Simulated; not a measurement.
# Thickness series of a TaN/SiC/MgB2 junction

Aim: the conductance of TaN/SiC/MgB2 junctions as the barrier thickens. The lower electrode is TaN rock salt(111), the upper one MgB2 AlB2(0001); the barrier is SiC wurtzite(0001) (whole bilayers). In the first transport cell, after relaxation, the nearest pair of electrode and barrier is Ta–C at 2.13 Å, along the normal, at the lower face and Mg–Si at 2.95 Å, at a slant, at the upper one. All share a net of side 3.108 Å, which strains the lower electrode by -0.6 %, the upper one by +1.2 % and the barrier by +0.6 %, against typed lattice constants near PBE's. The first steps treat the bulk electrodes alone.

Main program and level: unnamed code; PBE DFT, plane waves, PAW files, in the first sound run; inputs show where later runs differ.

### Step 1. Set-up

Symmetry: R-3m, No. 166, trigonal system. The conventional cell has a = 3.108 Å, b = 3.108 Å, c = 7.686 Å, α = 90.00°, β = 90.00°, γ = 120.00°. Nearest to Ta lie 6 N at 2.20 Å. Nearest to N lie 6 Ta at 2.20 Å. Farther neighbours and most contacts between anions are not listed.

### Step 2. The strained electrode, 6 atoms, electrode TaN rock salt(111)

The electrode is held to the junction's net and relaxed along the normal; its spacing is used for the ideal lead layers.

input.yaml reads:

```yaml
crystal:
  lattice:
    - [3.108, 0.0, 0.0]
    - [-1.554, 2.691606955, 0.0]
    - [0.0, 0.0, 7.6855198837]
  atoms:
    - { symbol: Ta, position: [0.0, 0.0, 0.0] }
    - { symbol: "N", position: [0.3333333333, 0.6666666667, 0.1666666667] }
    - { symbol: Ta, position: [0.6666666667, 0.3333333333, 0.3333333333] }
    - { symbol: "N", position: [0.0, 0.0, 0.5] }
    - { symbol: Ta, position: [0.3333333333, 0.6666666667, 0.6666666667] }
    - { symbol: "N", position: [0.6666666667, 0.3333333333, 0.8333333333] }
kpoints:
  mp_grid: { grid: [12, 12, 4] }
scf:
  occupations: { method: fermi_dirac, width: 0.1 }
  max_iter: 150
hamiltonian:
  xc: pbe
relax:
  f_tol: 0.01
  max_steps: 40
  cell: { fix: [a, b, angles] }
```

Command:

```bash
$ dft run input.yaml --threads 4 --pin off --max-ram 10240MiB --backend cpu --events-out ev --progress --plain --runs-dir out
```

Numbers of over 12 decimals in the logs are rounded to 6 here.

The program printed:

```text
Engine: dft, aarch64-unknown-linux-gnu
Pseudopotentials: kind: paw
Pseudopotential: Ta, paw, valence charge 13, recommended cutoff 420 eV (normal), Ta.paw
Pseudopotential: N, paw, valence charge 5, recommended cutoff 420 eV (normal), N.paw
Functional definition: PBE
  parameter kappa = 0.804
  parameter beta = 0.066725
  exchange = pbe_x(kappa = kappa, mu = beta*pi^2/3)
  correlation = pbe_c(beta = beta)
Crystal: 6 atoms, lattice volume = 64.293 Å³
Basis set: ecut = 420 eV, 1249 PW (Γ), exchange–correlation on 48×48×108 points (8 copies of the dense FFT grid, shifted against one another)
Bands: 33, of which v1, the nominal top of the filled ones, is band 27 counted from 1 (26 counted from 0)
Symmetry: 36 space group operations
Space group: R-3m (ITA 166), of the structure as read, at distance tolerance 4.0e-5 Å
k-points: 69 of 576
Non-local potential: Ta, projectors of the file, l = 0: 3, l = 1: 2, l = 2: 2, l = 3: 1
Non-local potential: N, projectors of the file, l = 0: 2, l = 1: 2, l = 2: 1
PAW form: soft (Blöchl's): semilocal exchange-correlation on the pseudo side does not see the compensation charge
PAW one-centre angular grid: Ta, 590 points (default); XC on 64 Gauss nodes
PAW one-centre angular grid: N, 110 points (default); XC on 64 Gauss nodes
Initial density: superposition of atomic densities (neutral atoms: chi_scale 0, normalization atom), corrected by the library's trained network
Initial wavefunctions: pseudopotential atomic-orbital guess
Functional: x = pbe(κ = 0.804, μ = 0.219515), c = pbe(β = 0.066725)
SCF iter   1: F=—  HF=-30953.791422 eV  |F-HF|=—  |Δ(HF+E_count)|=         —  Δρ=1.82e-3  dr2=1.16e-3  ethr=1.77e-3  ⟨swp⟩=5.5  Hψ=20059  notcnv=0  defer=15
automatic band count: the SCF goes on with 39 bands, as 33 were too few: the levels above may hold too much charge
preconditioner: auto → Kerker (q_TF=auto, 2.650 Å⁻¹)  [metal: Δε(μ)=0.062 eV  Ē_g=10.931 eV  σ=0.100 eV  W_gap=0.15  n_scr=24 (ndim 8)  ℏωp=25.4 eV  f_vac=0.000  D(μ)=2.45/eV (n_scr^D=24)]
SCF iter   2: F=—  HF=-30953.791311 eV  |F-HF|=—  |Δ(HF+E_count)|=   1.11e-4  Δρ=9.69e-4  dr2=2.42e-4  ethr=2.14e-6  ⟨swp⟩=2.0  Hψ=5100  notcnv=0  defer=12
SCF iter   3: F=—  HF=-30953.791664 eV  |F-HF|=—  |Δ(HF+E_count)|=   3.53e-4  Δρ=1.80e-4  dr2=1.49e-5  ethr=4.48e-7  ⟨swp⟩=2.0  Hψ=3439  notcnv=0  defer=12
SCF iter   4: F=—  HF=-30953.791705 eV  |F-HF|=—  |Δ(HF+E_count)|=   4.14e-5  Δρ=5.01e-5  dr2=1.04e-6  ethr=2.77e-8  ⟨swp⟩=2.5  Hψ=3559  notcnv=0  defer=12
iter 5 did not close the SCF: its close was put off for the readings that it lacked (scf_convergence_deferred on its scf_iter line)
SCF iter   5: F=-30953.791705 eV  HF=-30953.791705 eV  |F-HF|=7.85e-9  |Δ(HF+E_count)|=   1.26e-7  Δρ=6.06e-6  dr2=1.18e-8  ethr=1.92e-9  ⟨swp⟩=2.8  Hψ=4612  notcnv=0  defer=12
SCF iter   6: F=-30953.791705 eV  HF=-30953.791705 eV  |F-HF|=6.55e-11  |Δ(HF+E_count)|=   9.47e-9  Δρ=1.09e-6  dr2=3.35e-10  ethr=2.18e-11  ⟨swp⟩=2.0  Hψ=7732  notcnv=0
SCF 1 converged in 6 iterations: F = -30953.791705 eV  dr2 = 3.35e-10
  greatest PAW one-centre occupation: 0.999 electrons in one spin orbital (limit 2), on the Ta atom at site 4 (counted from 0), in its partial waves of l = 0
relax step   1: F+E_penalty+E_count = -30953.79170515 eV  Δ(F+E_penalty+E_count) = +0.000e0 eV  max|allowed force component| = 1.937e-26 eV/Å  Δτ_max = 0.0000 Å  P = +1.868 GPa  Ω = 64.293 Å³  fix = [a, b, alpha, beta, gamma]  reactions: a +2.549, b +2.549 GPa  (6 SCF iters, dr2 threshold 1.00e-7 eV, accepted)
Crystal: 6 atoms, lattice volume = 64.395 Å³
Bands: 39, of which v1, the nominal top of the filled ones, is band 27 counted from 1 (26 counted from 0)
Initial density: handed on by an earlier stage of this run
Initial wavefunctions: those handed on with the density
iter 1 solved again at ethr=1.30e-7 eV; its pass at ethr=3.10e-3 eV (dr2=7.00e-5 eV) is discarded
SCF iter   1: F=—  HF=-30953.791467 eV  |F-HF|=—  |Δ(HF+E_count)|=         —  Δρ=3.35e-4  dr2=7.37e-5  ethr=1.30e-7  ⟨swp⟩=2.4  Hψ=10976  notcnv=0
preconditioner: auto → Kerker (q_TF=auto, 2.649 Å⁻¹)  [metal: Δε(μ)=0.055 eV  Ē_g=10.920 eV  σ=0.100 eV  W_gap=0.14  n_scr=24 (ndim 8)  ℏωp=25.3 eV  f_vac=0.000  D(μ)=2.47/eV (n_scr^D=24)]
SCF iter   2: F=—  HF=-30953.791502 eV  |F-HF|=—  |Δ(HF+E_count)|=   3.46e-5  Δρ=1.62e-4  dr2=1.90e-5  ethr=1.30e-7  ⟨swp⟩=1.7  Hψ=2811  notcnv=0
SCF iter   3: F=—  HF=-30953.791495 eV  |F-HF|=—  |Δ(HF+E_count)|=   6.15e-6  Δρ=3.28e-5  dr2=9.05e-7  ethr=3.53e-8  ⟨swp⟩=2.3  Hψ=3314  notcnv=0
iter 4 did not close the SCF: its close was put off for the readings that it lacked (scf_convergence_deferred on its scf_iter line)
SCF iter   4: F=-30953.791495 eV  HF=-30953.791495 eV  |F-HF|=8.21e-9  |Δ(HF+E_count)|=   2.76e-7  Δρ=7.76e-6  dr2=2.34e-8  ethr=1.68e-9  ⟨swp⟩=2.3  Hψ=3695  notcnv=0
iter 5 did not close the SCF: its close was put off for the readings that it lacked (scf_convergence_deferred on its scf_iter line)
SCF iter   5: F=-30953.791495 eV  HF=-30953.791495 eV  |F-HF|=5.09e-11  |Δ(HF+E_count)|=   1.52e-9  Δρ=9.88e-7  dr2=4.25e-10  ethr=4.34e-11  ⟨swp⟩=2.2  Hψ=3666  notcnv=0
SCF iter   6: F=-30953.791495 eV  HF=-30953.791495 eV  |F-HF|=1.09e-11  |Δ(HF+E_count)|=  7.28e-11  Δρ=1.01e-7  dr2=4.90e-12  ethr=1.00e-12  ⟨swp⟩=1.0  Hψ=6739  notcnv=0
SCF 2 converged in 6 iterations: F = -30953.791495 eV  dr2 = 4.90e-12
relax step   2: F+E_penalty+E_count = -30953.79149518 eV  Δ(F+E_penalty+E_count) = +2.100e-4 eV  max|allowed force component| = 1.029e-26 eV/Å  Δτ_max = 0.0000 Å  P = +1.332 GPa  Ω = 64.395 Å³  energy of the carried Pulay correction = -3.174e-4 eV  fix = [a, b, alpha, beta, gamma]  reactions: a +2.081, b +2.081 GPa  (6 SCF iters, dr2 threshold 6.00e-7 eV, accepted)
Crystal: 6 atoms, lattice volume = 64.370 Å³
iter 1 solved again at ethr=7.84e-9 eV; its pass at ethr=3.10e-3 eV (dr2=4.23e-6 eV) is discarded
SCF iter   1: F=—  HF=-30953.791539 eV  |F-HF|=—  |Δ(HF+E_count)|=         —  Δρ=8.27e-5  dr2=4.47e-6  ethr=7.84e-9  ⟨swp⟩=2.4  Hψ=10833  notcnv=0
preconditioner: auto → Kerker (q_TF=auto, 2.650 Å⁻¹)  [metal: Δε(μ)=0.056 eV  Ē_g=10.925 eV  σ=0.100 eV  W_gap=0.14  n_scr=24 (ndim 8)  ℏωp=25.3 eV  f_vac=0.000  D(μ)=2.46/eV (n_scr^D=24)]
SCF iter   2: F=—  HF=-30953.791587 eV  |F-HF|=—  |Δ(HF+E_count)|=   4.87e-5  Δρ=4.01e-5  dr2=1.17e-6  ethr=7.84e-9  ⟨swp⟩=1.7  Hψ=2806  notcnv=0
iter 3 did not close the SCF: its close was put off for the readings that it lacked (scf_convergence_deferred on its scf_iter line)
SCF iter   3: F=-30953.791587 eV  HF=-30953.791587 eV  |F-HF|=2.89e-8  |Δ(HF+E_count)|=   3.78e-7  Δρ=7.97e-6  dr2=5.32e-8  ethr=2.17e-9  ⟨swp⟩=2.4  Hψ=3329  notcnv=0
iter 4 did not close the SCF: its close was put off for the readings that it lacked (scf_convergence_deferred on its scf_iter line)
SCF iter   4: F=-30953.791587 eV  HF=-30953.791587 eV  |F-HF|=5.13e-10  |Δ(HF+E_count)|=   1.60e-8  Δρ=1.90e-6  dr2=1.41e-9  ethr=9.85e-11  ⟨swp⟩=2.3  Hψ=3714  notcnv=0
iter 5 did not close the SCF: its close was put off for the readings that it lacked (scf_convergence_deferred on its scf_iter line)
SCF iter   5: F=-30953.791587 eV  HF=-30953.791587 eV  |F-HF|=1.09e-11  |Δ(HF+E_count)|=  1.20e-10  Δρ=2.50e-7  dr2=2.54e-11  ethr=2.61e-12  ⟨swp⟩=2.2  Hψ=3687  notcnv=0
SCF iter   6: F=-30953.791587 eV  HF=-30953.791587 eV  |F-HF|=7.28e-12  |Δ(HF+E_count)|=  1.09e-11  Δρ=2.50e-8  dr2=2.34e-13  ethr=1.00e-12  ⟨swp⟩=1.0  Hψ=5660  notcnv=0
SCF 3 converged in 6 iterations: F = -30953.791587 eV  dr2 = 2.34e-13
relax step   3: F+E_penalty+E_count = -30953.79158695 eV  Δ(F+E_penalty+E_count) = -9.177e-5 eV  max|allowed force component| = 2.629e-27 eV/Å  Δτ_max = 0.0000 Å  P = +1.464 GPa  Ω = 64.370 Å³  energy of the carried Pulay correction = -2.388e-4 eV  fix = [a, b, alpha, beta, gamma]  reactions: a +2.197, b +2.197 GPa  (6 SCF iters, dr2 threshold 6.93e-8 eV, accepted)
Initial wavefunctions: pseudopotential atomic-orbital guess (no wavefunctions were taken with the density)
iter 1 solved again at ethr=4.36e-8 eV; its pass at ethr=3.10e-3 eV (dr2=2.35e-5 eV) is discarded
SCF iter   1: F=—  HF=-30953.791767 eV  |F-HF|=—  |Δ(HF+E_count)|=         —  Δρ=8.37e-6  dr2=6.34e-9  ethr=4.36e-8  ⟨swp⟩=3.3  Hψ=17634  notcnv=0
SCF iter   2: F=—  HF=-30953.791817 eV  |F-HF|=—  |Δ(HF+E_count)|=   4.95e-5  Δρ=4.06e-6  dr2=1.18e-9  ethr=1.17e-11  ⟨swp⟩=2.8  Hψ=5070  notcnv=0
iter 3 did not close the SCF: its close was put off for the readings that it lacked (scf_convergence_deferred on its scf_iter line)
SCF iter   3: F=-30953.791817 eV  HF=-30953.791817 eV  |F-HF|=1.02e-10  |Δ(HF+E_count)|=   3.75e-9  Δρ=7.54e-7  dr2=5.75e-11  ethr=2.18e-12  ⟨swp⟩=2.0  Hψ=3714  notcnv=0
iter 4 did not close the SCF: its close was put off for the readings that it lacked (scf_convergence_deferred on its scf_iter line)
SCF iter   4: F=-30953.791817 eV  HF=-30953.791817 eV  |F-HF|=1.46e-11  |Δ(HF+E_count)|=  9.82e-11  Δρ=7.96e-8  dr2=1.59e-12  ethr=1.00e-12  ⟨swp⟩=1.0  Hψ=2691  notcnv=0
iter 5 did not close the SCF: its close was put off for the readings that it lacked (scf_convergence_deferred on its scf_iter line)
SCF iter   5: F=-30953.791817 eV  HF=-30953.791817 eV  |F-HF|=1.09e-11  |Δ(HF+E_count)|=  7.28e-12  Δρ=1.10e-8  dr2=3.93e-14  ethr=1.00e-12  ⟨swp⟩=1.0  Hψ=2691  notcnv=0
iter 6 did not close the SCF: its close was put off for the readings that it lacked (scf_convergence_deferred on its scf_iter line)
SCF iter   6: F=-30953.791817 eV  HF=-30953.791817 eV  |F-HF|=7.28e-12  |Δ(HF+E_count)|=    0.00e0  Δρ=1.94e-9  dr2=1.85e-15  ethr=1.00e-12  ⟨swp⟩=1.0  Hψ=2691  notcnv=0
SCF iter   7: F=-30953.791817 eV  HF=-30953.791817 eV  |F-HF|=0.00e0  |Δ(HF+E_count)|=  3.64e-12  Δρ=6.07e-10  dr2=8.63e-17  ethr=1.00e-12  ⟨swp⟩=1.0  Hψ=5658  notcnv=0
SCF 4 converged in 7 iterations: F = -30953.791817 eV  dr2 = 8.63e-17
relax step   4: F+E_penalty+E_count = -30953.79181688 eV  Δ(F+E_penalty+E_count) = -2.299e-4 eV  max|allowed force component| = 7.446e-28 eV/Å  Δτ_max = 0.0000 Å  P = +1.470 GPa  Ω = 64.370 Å³  fix = [a, b, alpha, beta, gamma]  reactions: a +2.200, b +2.200 GPa  stress off target by 1.03e-2 GPa on what of the cell is left free  SCF on the basis re-selected at this cell (its energy is not comparable with the rows above)  (7 SCF iters)
basis re-selected at this cell: Δ(F+E_penalty+E_count) = -2.299e-4 eV, ΔP = +0.006 GPa vs the last step (what re-selecting the basis moved, of the pressure what is left beyond the Pulay correction that the steps carried, after the strain that the cell walked since its last selection, with what the two solves' SCF thresholds leave and, on support functions, any second-order correction that the steps lacked; it is no m [...]
SCF converged after 7 iterations
Free energy (F): -30953.791817 eV
Harris-Foulkes:  -30953.791817 eV  (|F-HF|=0.00e0)
Internal energy: -30953.709867 eV  (E = F + TS)
E sigma→0 (E₀):  -30953.750842 eV
Entropy (-TS):   -0.081950 eV (-13.658 meV/atom)
Fermi energy:    21.481824 eV
--- Per-component energies (eV) ---
  E_band       = -142.707246
  E_kinetic    = 1502.212928
  E_local      = -1767.960725  (includes V_loc(G=0)·N_el)
  E_nonlocal   = 179.648628
  E_hartree    = 594.488292
  E_xc         = -840.154247
  E_vxc        = -847.646300  (∫ρ·V_xc dr)
  E_paw        = -25572.823104  (= ΣΔE_a)
  E_vpaw       = -397.938901  (= ΣTr[D̂ρ^β])
  E_aug_tail   = 0.000539  (compensation charges beyond the density's cutoff)
  E_ewald      = -5049.122178
  E_smearing   = -0.081950  (= −TS)
  E_closure    = 0.000000  (closes the sum)
  Σ components = -30953.791817   (vs F -30953.791817, Δ=0.00e0)
--- Forces (eV/Å), atoms counted from 1 ---
  atom   1  Ta    -0.00000000     0.00000000     0.00000000
  atom   2  N     -0.00000000     0.00000000     0.00000000
  atom   3  Ta     0.00000000     0.00000000     0.00000000
  atom   4  N      0.00000000     0.00000000     0.00000000
  atom   5  Ta     0.00000000     0.00000000     0.00000000
  atom   6  N      0.00000000     0.00000000    -0.00000000
  max |Σ_I F_I| component: 2.67e-28 eV/Å
--- Stress (GPa, compression-positive) ---
        2.200444       0.000000       0.000000
       -0.000000       2.200444      -0.000000
        0.000000      -0.000000       0.010325
  P = ⅓ Tr σ = 1.4704 GPa (14.704 kbar)
--- Relaxed structure (3 steps of the walk, 3 accepted, 1 SCFs on fresh bases) ---
  F+E_penalty+E_count = -30953.79181688 eV   max|allowed force component| = 7.446e-28 eV/Å   (the final SCF, on the basis selected at the relaxed cell)
  cell:  # Å, volume = 64.3700 Å³
    - [3.108000, 0, 0]
    - [-1.554000, 2.691607, 0]
    - [0, 0, 7.694685]
  atoms:
    - { symbol: Ta, position: [0, 0, 0] }
    - { symbol: N, position: [0.333333, 0.666667, 0.166667] }
    - { symbol: Ta, position: [0.666667, 0.333333, 0.333333] }
    - { symbol: N, position: [0, 0, 0.500000] }
    - { symbol: Ta, position: [0.333333, 0.666667, 0.666667] }
    - { symbol: N, position: [0.666667, 0.333333, 0.833333] }
```

Elapsed: 7.1 s, on 4 threads of Arm Neoverse V2, shared host; peak memory 0.46 GiB.

Relaxation path:

```
step  energy less that of the first step (eV)  largest force component (eV/Å)  pressure (GPa)  volume (Å³)
   1                                   0.0000                          0.0000            1.87        64.29
   2                                   0.0002                          0.0000            1.33        64.40
   3                                   0.0001                          0.0000            1.46        64.37
  4*                                  -0.0001                          0.0000            1.47        64.37
```

Relaxation steps marked * repeat the geometry before them on a plane-wave basis chosen anew for their cell, so energy and pressure can jump there.

The run keeps the 36 symmetry operations that it works with, so distortions that break them were not tested.

```
conventional cell, symmetrised  before  after  change
                         a (Å)   3.108  3.108  +0.0 %
                         b (Å)   3.108  3.108  +0.0 %
                         c (Å)   7.686  7.695  +0.1 %
              volume (Å³/atom)   10.72  10.73  +0.1 %
```

Final coordinates:

```xyz
6
Lattice="3.1080 0.0000 0.0000 -1.5540 2.6916 0.0000 0.0000 0.0000 7.6947" Properties=species:S:1:pos:R:3 pbc="T T T"
Ta    0.0000    0.0000    0.0000
N     0.0000    1.7944    1.2824
Ta    1.5540    0.8972    2.5649
N     0.0000    0.0000    3.8473
Ta    0.0000    1.7944    5.1298
N     1.5540    0.8972    6.4122
```

Numbers from this step:

| Item | Value |
| --- | --- |
| free energy | -30953.7918 eV |
| Fermi energy | 21.48 eV |
| pressure | 1.470 GPa |

The cell grew by 0.1 % in volume.

(Part 1 of 6 ends here.)

[Logs are printed without paths, hosts, clocks, repeated set-up lines and the standing remarks that a program may print on its own settings, such as how far it seeks lower states.]

[Hosts, paths, dates, database ids (printed as entryN), source tags and the programs' standing remarks are cut or masked in the printed files.]
